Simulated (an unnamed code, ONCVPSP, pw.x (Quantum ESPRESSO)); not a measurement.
From atom to crystal: ONCV potential for La (Z = 57)

```json
{
  "Element": "La (Z = 57)",
  "Generator": "ONCVPSP 4.0.1.1 (patched build)",
  "Type": "optimised norm-conserving Vanderbilt (ONCV)",
  "Functional": "PBE",
  "Relativity": "scalar-relativistic",
  "Frozen core": "[Kr] 4d10",
  "Valence charge": "11",
  "Reference configuration": "5s2 5p6 5d1 6s2",
  "Partial waves": "5s+6s: rc 2.65 bohr, ncon 4, nbas 9, qcut 5.7 1/bohr, 2 projectors; 5p: rc 2.45 bohr, ncon 4, nbas 8, qcut 6.8 1/bohr, 2 projectors, debl 3.4 Ha; 5d: rc 3.65 bohr, ncon 3, nbas 7, qcut 3.7 1/bohr, 1 projector; f scattering state at 0.14 Ha: rc 3.65 bohr, ncon 3, nbas 7, qcut 3.5 1/bohr, 1 projector",
  "Local potential": "polynomial inside 2.25 bohr (lpopt 5, dvloc0 3 Ha)",
  "Core correction": "polynomial model core, fcfact 0.15"
}
```

In the f channel the program set the typed energies aside and used -0.160 Ha.

Atomic tests: cutoffs needed: 12 Ha and 15 Ha (the cutoffs (Ha) at which the residual kinetic energy of the hardest occupied pseudo-wave falls to 1 and 0.1 mHa per electron); ghost test: no bound ghost flagged; GHOST(+) flags only above 600 eV; largest excitation error: +35 meV (all-electron minus pseudo) for 5s2 5p6 5d0 6s0, out of 4 test configurations.

Crystal test: sc La in pw.x 7.5, no spin, 10³ k-points, Fermi–Dirac smearing 0.01 Ry, cutoffs 50/200 Ry. The reference is all-electron LAPW (unnamed code) with the same functional, mesh and smearing; V0 and B0 come from Birch–Murnaghan fits to the pressures at five volumes. Errors are pseudo minus all-electron; Δ is the rms difference of the E(V) curves that follow from these fits, minima aligned, over ±6 % about the mean V0. Mesh and smearing are coarse, so the numbers serve the comparison and aren't converged zero-temperature values; the lattice is a test structure that the element need not adopt.

| V (Å³/atom) | P all-electron (GPa) | P pseudo (GPa) |
| --- | --- | --- |
| 35.159 | 1.20 | 0.74 |
| 36.084 | 0.55 | 0.21 |
| 37.009 | -0.04 | -0.28 |
| 37.934 | -0.56 | -0.74 |
| 38.859 | -1.03 | -1.16 |

All-electron: a0 = 3.331 Å (V0 = 36.94 Å³/atom), B0 = 22.3 GPa.

Pseudopotential: mean pressure error (GPa): -0.27; a0 (Å): 3.316; a0 error (%): -0.43; B0 error (%): -12.0; Δ (meV/atom): 2.4. The largest radius (3.65 bohr) exceeds half the bond length (3.15 bohr), so the spheres overlap, which is one possible source of error among others. This is a poor potential for the solid.

Question: At the middle volume, how do free energy and pressure move when the wave cutoff is lowered (ecutrho kept at four times it)?

Answer:

```csv
cutoff (Ry),shift of F (meV/atom),shift of P (GPa)
22,+418.2,-9.48
30,+18.8,-0.62
40,+0.7,-0.00
```

Input at the middle volume:

```
&control
  calculation='scf', prefix='x', pseudo_dir='./', outdir='./tmp', tstress=.true., disk_io='none'
/
&system
  ibrav=0, nat=1, ntyp=1, ecutwfc=50, ecutrho=200, nbnd=13,
  occupations='smearing', smearing='fd', degauss=0.01
/
&electrons
  conv_thr=1e-09, mixing_beta=0.4, electron_maxstep=70
/
ATOMIC_SPECIES
La 1.0 La.UPF
CELL_PARAMETERS angstrom
  3.33249201 0.00000000 0.00000000
  0.00000000 3.33249201 0.00000000
  0.00000000 0.00000000 3.33249201
ATOMIC_POSITIONS crystal
La 0.0000 0.0000 0.0000
K_POINTS automatic
10 10 10 0 0 0
```

```bash
pw.x < La.scf.in > La.scf.out
```

Lines of the output:

```
Message from routine setup:
     using ibrav=0 with symmetry is DISCOURAGED, use correct ibrav instead
     lattice parameter (alat)  =       6.2975  a.u.
     unit-cell volume          =     249.7491 (a.u.)^3
     number of electrons       =        11.00
     number of Kohn-Sham states=           13
     kinetic-energy cutoff     =      50.0000  Ry
     charge density cutoff     =     200.0000  Ry
     scf convergence threshold =      1.0E-09
     Exchange-correlation= PBE
     number of k points=    56  Fermi-Dirac smearing, width (Ry)=  0.0100
     iteration #  1     ecut=    50.00 Ry     beta= 0.40
     c_bands:  1 eigenvalues not converged
     c_bands:  2 eigenvalues not converged
     c_bands:  1 eigenvalues not converged
     c_bands:  1 eigenvalues not converged
     c_bands:  2 eigenvalues not converged
     c_bands:  1 eigenvalues not converged
     c_bands:  1 eigenvalues not converged
     c_bands:  4 eigenvalues not converged
     [... 12 repeated lines left out ...]
     total energy              =     -73.11405015 Ry
     estimated scf accuracy    <       0.00507508 Ry
     iteration #  2     ecut=    50.00 Ry     beta= 0.40
     total energy              =     -73.11387756 Ry
     estimated scf accuracy    <       0.00143087 Ry
     iteration #  3     ecut=    50.00 Ry     beta= 0.40
     [... 1 repeated lines left out ...]
     total energy              =     -73.11406920 Ry
     estimated scf accuracy    <       0.00005109 Ry
     iteration #  4     ecut=    50.00 Ry     beta= 0.40
     [... 15 repeated lines left out ...]
     total energy              =     -73.11411461 Ry
     estimated scf accuracy    <       0.00000183 Ry
     iteration #  5     ecut=    50.00 Ry     beta= 0.40
     [... 6 repeated lines left out ...]
     total energy              =     -73.11411553 Ry
     estimated scf accuracy    <       0.00000022 Ry
     iteration #  6     ecut=    50.00 Ry     beta= 0.40
     [... 4 repeated lines left out ...]
     total energy              =     -73.11411560 Ry
     estimated scf accuracy    <          1.2E-09 Ry
     iteration #  7     ecut=    50.00 Ry     beta= 0.40
     [... 1 repeated lines left out ...]
     the Fermi energy is    10.9614 ev
!    total energy              =     -73.11411562 Ry
     estimated scf accuracy    <          3.3E-10 Ry
     smearing contrib. (-TS)   =      -0.01087043 Ry
     The total energy is F=E-TS. E is the sum of the following terms:
     one-electron contribution =      -7.23066190 Ry
     hartree contribution      =       8.16773993 Ry
     xc contribution           =     -19.52453959 Ry
     ewald contribution        =     -54.51578363 Ry
     convergence has been achieved in   7 iterations
          total   stress  (Ry/bohr**3)                   (kbar)     P=       -2.83
     Message from routine punch:
     Nothing written, as per user request (disk_io='none')
```

The run at the middle volume (56 k-points, 7 iterations) took about 28 s on one core of a shared host (Neoverse-N1, 64 threads, 124 GiB, load 56).
